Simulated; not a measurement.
# Two states of NiO

```
Ni O
1.0
     2.09387    2.09387    0.00000
    -2.09387    2.09387    0.00000
     0.00000    0.00000    4.18775
Ni O
2 2
Direct
  0.00000 0.00000 0.00000
  0.50000 0.50000 0.50000
  0.00000 0.00000 0.50000
  0.50000 0.50000 0.00000
```

Level: PBE, with U_eff = 3.94 eV on Ni d (all-electron-ortho-atomic projectors); 420 eV; 7×7×5 Γ-centred mesh; fermi-dirac occupations (width 0.1 eV); the program, fixed geometry.

State A: Ni1 up, Ni2 down (collinear spin). State B: Ni1 up, Ni2 up (collinear spin).

Q: Compare the two self-consistent states.

A: State B is lower by 7.8 meV an atom at zero smearing.

```json
{"state": "A", "free energy (meV/atom)": "7.8", "largest moment in a small sphere (μB)": "1.69", "net moment (μB/cell)": "0.00", "gap on mesh (eV)": "1.42", "pressure (GPa)": "9.8", "largest force (eV/Å)": "0.00"}
{"state": "B", "free energy (meV/atom)": "0.0", "largest moment in a small sphere (μB)": "1.68", "net moment (μB/cell)": "4.00", "gap on mesh (eV)": "1.30", "pressure (GPa)": "9.6", "largest force (eV/Å)": "0.00"}
```

Origin: a known structure type with other elements, at an estimated volume, so it need not be a known compound. Caveats: gaps of Fe, Co and Ni magnets come out low on these datasets; an odd or shifted mesh can miss the band edges, so this level's true gap may be smaller.

Cost: of two timed runs behind this (inputs of 4 atoms), the shorter took 18 s of wall time and the longer 19 s, on one thread (processor not recorded). The program was a development build.
